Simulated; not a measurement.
**Charge transition levels of N started on a Si site in diamond Si**

Supercell of 64 atoms (a = 10.866 Å, b = 10.866 Å, c = 10.866 Å, α = 90.00°, β = 90.00°, γ = 90.00°), the single k point (¼, ¼, ¼) without its symmetry partners, the program with PAW and plane waves, without spin–orbit coupling. Each charge state was relaxed with PBEsol; where several starts ran, each row takes the lowest. The valence top and gap of the host come from its small cell on a dense mesh, with the band extrema sought between the mesh points, lined up by the mean potential. Energies hold the monopole and alignment terms (assumed dielectric constant 11.7) and put the Fermi level at the host's valence top.

PBEsol (host gap 0.46 eV):

| charge | energy less that of q = +1 (eV) | moment (μB) | nearest atoms to the placed atom or the middle of the vacant sites (Å) |
| --- | --- | --- | --- |
| +1 | 0.000 | 0 (no spin) | Si 2.02, Si 2.02, Si 2.02, Si 2.03 |
| 0 | -0.040 | 1.0 | Si 2.00, Si 2.03, Si 2.03, Si 2.03 |
| −1 | 0.264 | 0 (no spin) | Si 1.98, Si 2.03, Si 2.03, Si 2.03 |

(1) Where do the PBEsol transition levels lie? A level (q/q′) is [E(q′) − E(q)]/(q − q′).

A level within a few tenths of an eV of an edge may be shallow, or near the edge only because that functional's gap is too small. A cell of this size at one k point can't place a shallow carrier.

A level outside the gap means that one of its two charge states isn't stable for a Fermi level in the gap, in this cell.

## Answers

(1) Among the charges computed, from the valence top: (+1/0) at -0.04 eV, below the gap; (0/−1) at 0.30 eV.

Run times: 6 of the runs behind this (inputs of 2 to 64 atoms) took 2.1 s to 1.9 min of wall time each (median 13 s), on 7 to 8 threads of Arm Neoverse V2 (where recorded), plus one NVIDIA GB300 GPU for 2 of the runs. Some machines were shared, and the program was a development build.
